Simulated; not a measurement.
The calculation used DFT PBE, scalar-relativistic, plane waves, PAW. Cutoff 420 eV, Γ-centred meshes of about 0.25 Å⁻¹ or finer for metals and 0.3 Å⁻¹ for insulators (2π included), Gaussian smearing. No spin polarisation.

Relaxed structures of Be2CdO3, with energies over the first row. Coordination counts O atoms around Be and Cd (those within 1.25 times the shortest such distance or 1.15 times the sum of covalent radii, 1.27 where that leaves under three; a plus sign parts nearer from farther groups).

| # | form | sites | V (Å³/atom) | coordination | ΔE (meV/atom) |
| --- | --- | --- | --- | --- | --- |
| 1 | Cmc2_1 | Be 8b; Cd 4a; O 8b, 4a | 9.3 | Be 4, Cd 4+1 | 0 |
| 2 | P3m1 | Be 1c, 1b; Cd 1a; O 1c, 1b, 1a | 9.7 | Be 1+3, Cd 4 | 251 |

A further structure, relaxed alike:

```
Be Cd O
1.0
     3.30677   -4.42835    0.00000
     3.30677    4.42835    0.00000
     0.00000    0.00000    4.05257
Be Cd O
4 2 6
Direct
  0.83513 0.83513 0.50000
  0.83513 0.83513 0.00000
  0.16487 0.16487 0.50000
  0.16487 0.16487 0.00000
  0.70717 0.29283 0.75000
  0.29283 0.70717 0.25000
  0.61244 0.83593 0.75000
  0.83593 0.61244 0.25000
  0.08600 0.91400 0.75000
  0.38756 0.16407 0.25000
  0.16407 0.38756 0.75000
  0.91400 0.08600 0.25000
```

Problem. Place it among the others.

Solution. It is the highest, 283 meV/atom above row 1, with space group Cmcm (No. 63) and 9.9 Å³/atom. Counting O atoms around Be and Cd, this cell has Be 4, Cd 2+6 and row 1 has Be 4, Cd 4+1. Be has 4 O at 1.60–1.67 Å; around Cd lie 2 O at 2.43 Å and 6 O at 2.65–2.73 Å; around O on a site of symmetry m lie 2 Be at 1.60 Å, 1 Cd at 2.43 Å, 1 O at 2.53 Å and 2 Cd at 2.65 Å; O on a site of symmetry m2m is surrounded by 4 Be at 1.67 Å, 4 O at 2.53–2.54 Å, 2 Cd at 2.73 Å and 4 O at 2.74 Å.

With atoms moved at random, row 1 came back. Row 2 and the further cell had no clear such test and can be saddle points.

Wall time of the runs, where recorded: PBE cell relaxation (3 runs, 6 to 12 atoms), 57 s to 4.2 min each on one thread; PBE phonon run, 7.3 min on 3 threads. They ran on Intel Xeon Platinum 8259CL (Skylake/Cascade Lake). Launch command of the longest: `dft run input.yaml --threads 3 --pin off --max-ram 7680MiB --backend cpu --events-out ev --progress --plain --runs-dir out`. This isn't a like-for-like benchmark. The hosts were shared with other jobs. The program was a development build.
